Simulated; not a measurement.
Computed with DFT PBE, scalar-relativistic, plane waves, PAW. Cutoff 420 eV, Γ-centred meshes of about 0.25 Å⁻¹ or finer for metals and 0.3 Å⁻¹ for insulators (2π included), Gaussian smearing. No spin polarisation.

Temperature and zero-point effects are left out.

Compare these two cells of ZrPb2O5, each relaxed at this level.

A.

Space group Pmmn:1 (No. 59). a = 3.399 Å, b = 12.972 Å, c = 6.295 Å, α = 90.00°, β = 90.00°, γ = 90.00°
| atom | site | symmetry | x | y | z |
| --- | --- | --- | --- | --- | --- |
| Zr | 2b | mm2 | 0.0000 | 0.5000 | 0.6324 |
| Pb | 4e | m.. | 0.5000 | 0.3255 | 0.2833 |
| O | 4e | m.. | 0.5000 | 0.4427 | 0.8359 |
| O | 2a | mm2 | 0.5000 | 0.5000 | 0.4151 |
| O | 4e | m.. | 0.0000 | 0.6586 | 0.5232 |

B.

Space group Cmcm (No. 63). a = 4.147 Å, b = 11.734 Å, c = 11.302 Å, α = 90.00°, β = 90.00°, γ = 90.00°
| atom | site | symmetry | x | y | z |
| --- | --- | --- | --- | --- | --- |
| Zr | 4c | m2m | 0.5000 | 0.3250 | 0.7500 |
| Pb | 8f | m.. | 0.0000 | 0.1335 | 0.5694 |
| O | 8f | m.. | 0.5000 | 0.4453 | 0.6179 |
| O | 8f | m.. | 0.5000 | 0.1984 | 0.9018 |
| O | 4c | m2m | 0.5000 | 0.2159 | 0.2500 |

Problem. Which is lower in energy, and by how much?

Solution. A is lower, by 8 meV/atom. A has space group Pmmn (No. 59), 17.3 Å³/atom and a gap of 2.36 eV on its mesh; B has space group Cmcm (No. 63), 17.2 Å³/atom and no gap. Counting O atoms around Pb and Zr (those within 1.25 times the shortest such distance or 1.15 times the sum of covalent radii; a plus sign parts nearer from farther groups), A has Zr 8, Pb 4 and B has Zr 6, Pb 4+2. A holds O–O pairs (shortest 1.49 Å, as in peroxide); in B the shortest O–O distance is 2.87 Å. Both come from trial cells of a structure search.

For metals, differences of a few meV/atom aren't resolved. No dispersion correction is applied, so the spacing and binding between layers, chains or molecules are poorly described (Pmmn), and this can change margins and order among such cells. Spin–orbit coupling, which can matter for Pb, is left out. Kohn–Sham gaps at this level usually fall short of measured ones. The missing spin–orbit coupling can work the other way here. Trial moments fell under 0.15 μB along the way in Cmcm; another start might hold them. With atoms moved at random, A came back. B had no clear such test and can be a saddle point.

Wall times with 16 atoms in the input, where recorded: PBE single point, 93 s; PBE cell relaxation (2 runs), 14 to 17 min each. They ran on one thread of Intel Xeon at 2.7 GHz. Launch command: `dft run input.yaml --threads 1 --pin off --max-ram 2560MiB --backend cpu --events-out ev --progress --plain --runs-dir out`. Each time covers all that its run computed. The hosts were shared, and the program was a development build.
